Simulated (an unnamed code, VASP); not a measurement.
This is a calculation of PtSe for VASP 6.6.1. Atoms were shifted at random by some hundredths of an Å from the given cell, which wasn't relaxed again for these runs. The cell comes from a database or a generator and needn't be the stable form of this composition.

File INCAR:

```
PREC     = Accurate       # precision mode
ENCUT    = 520            # plane-wave cutoff, eV
EDIFF    = 1E-7           # SCF threshold, eV
ISMEAR   = -1             # smearing method
SIGMA    = 0.05           # smearing width, eV
LREAL    = F              # projectors in reciprocal space
LASPH    = T              # aspherical terms in the spheres
NELM     = 100            # most SCF steps
ALGO     = Normal         # electronic algorithm
ISIF     = 2              # what is computed and relaxed
LWAVE    = F              # write WAVECAR
LCHARG   = T              # write CHGCAR
GGA      = PE             # functional
LELF     = T              # ELF
LVHAR    = T            
NBANDS   = 15             # bands
```

The input KPOINTS:

```
regular mesh
0
Gamma
  8 8 8
```

File POSCAR:

```
PtSe
1.0
    0.0000000000      3.0374472300      3.0374472300
    3.0374472300      0.0000000000      3.0374472300
    3.0374472300      3.0374472300      0.0000000000
Pt Se
1 1
Direct
    0.0024480000     -0.0003100000      0.0014500000
    0.2427380000      0.2420910000      0.2658690000
```

Potentials or basis: VASP PAW PBE potentials, release 64 (Pt, Se).

Launch:

```console
$ cat potpaw_PBE.64/Pt/POTCAR potpaw_PBE.64/Se/POTCAR > POTCAR
$ mpirun -np 1 vasp_std > vasp.out
```

Question: Set up the same calculation for the unnamed code. Potentials or basis there: unnamed-code PAW (earlier soft set), cutoff 420 eV.

Answer: As run (cutoffs and basis follow the program's own potentials, and thresholds, step limits or extra output files can differ):

input.yaml

```yaml
crystal:
  lattice:
    - [0.0, 3.03744723, 3.03744723]
    - [3.03744723, 0.0, 3.03744723]
    - [3.03744723, 3.03744723, 0.0]
  atoms:
    - { symbol: Pt, position: [0.002448, -0.00031, 0.00145] }
    - { symbol: Se, position: [0.242738, 0.242091, 0.265869] }
hamiltonian:
  xc: pbe
  pseudopotentials: { kind: paw, paw: { folder: soft_1 } }
kpoints:
  mp_grid: { grid: [8, 8, 8] }
scf:
  occupations: { method: fermi_dirac, width: 0.05 }
output:
  forces: true
  stress: true
  eigenvalues: true
```

Potentials or basis: unnamed-code PAW soft_1.

The run is started by

```bash
$ dft run input.yaml --threads 1 --pin off --max-ram 3584MiB --backend cpu --events-out ev --progress --plain --runs-dir out
```

Both were run:

|  | VASP | unnamed code |
| --- | --- | --- |
| Pressure | -11.1 GPa | -11.0 GPa |
| Largest force | 0.107 eV/Å | 0.104 eV/Å |

The unnamed code's pressure holds a Pulay term of +0.03 GPa for its cutoff of 420 eV, which the other run lacks.

The potentials hold 16 and 34 valence electrons a cell.

Where the unnamed code's input types no cutoff or centring, it takes its own default and a Γ-centred mesh.

The cell lies far from this level's equilibrium.

Pressure is positive in compression.

Run times:

- unnamed code: 21 s of wall time on 1 thread of an Intel Xeon at 2.3 GHz, started by `dft run input.yaml --threads 1 --pin off --max-ram 3584MiB --backend cpu --events-out ev --progress --plain --runs-dir out`.

Each run was timed once on a shared host, so it is rough. A time includes anything else that the run computed. The unnamed code was a development build. These times show the scale of the cost.
